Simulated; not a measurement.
The calculation used DFT PBE, scalar-relativistic, plane waves, PAW. Settings: cutoff 420 eV, Γ-centred meshes spaced at most about 0.3 Å⁻¹, and about 0.25 Å⁻¹ or finer for metals (2π included), Gaussian smearing. No spin polarisation.

Temperature and zero-point effects are left out.

Two relaxed structures of Ca3SiN2:

A.

```xyz
6
Lattice="6.4190 0.0000 0.0000 -3.2095 5.5591 0.0000 0.0000 0.0000 3.1482" Properties=species:S:1:pos:R:3 pbc="T T T"
Ca   -1.6048    2.7795    0.0000
Ca    1.6048    2.7795    0.0000
Ca    3.2095    0.0000    0.0000
Si    0.0000    0.0000    1.5741
N     3.2095    1.8530    1.5741
N     0.0000    3.7060    1.5741
```

B.

```xyz
6
Lattice="3.9569 2.2845 4.0190 -3.9569 2.2845 4.0190 0.0000 -4.5691 4.0190" Properties=species:S:1:pos:R:3 pbc="T T T"
Ca   -1.9785    1.1423    2.0095
Ca    1.9785    1.1423    2.0095
Ca    0.0000   -2.2845    2.0095
Si    0.0000    0.0000    0.0000
N     0.0000    0.0000   10.3524
N     0.0000    0.0000    1.7047
```

Question: Which is lower in energy, and by how much?

Answer: A is lower, by 25 meV/atom. A has space group P6/mmm (No. 191), 18.7 Å³/atom and no gap on its mesh; B has space group R-3m (No. 166), 36.3 Å³/atom and no gap. The shortest distance is 2.43 Å (Ca–N) in A and 1.70 Å (Si–N) in B. The denser one is the lower, and pressure would at first widen the difference. In A, Ca has 4 N at 2.43 Å, 6 Ca at 3.15–3.21 Å and 4 Si at 3.57 Å; around Si lie 2 Si at 3.15 Å and 12 Ca at 3.57 Å; N is surrounded by 6 Ca at 2.43 Å. In B, Ca has 2 N at 2.30 Å and 2 Si at 3.04 Å; Si is surrounded by 2 N at 1.70 Å and 6 Ca at 3.04 Å; N is surrounded by 1 Si at 1.70 Å and 3 Ca at 2.30 Å. Both come from invented guesses.

The k mesh leaves some 4 meV/atom of noise in the energy of each metallic cell. A magnetic state wasn't ruled out in cells without spin, among them P6/mmm, R-3m. Cells relaxed within their symmetry can be saddle points.
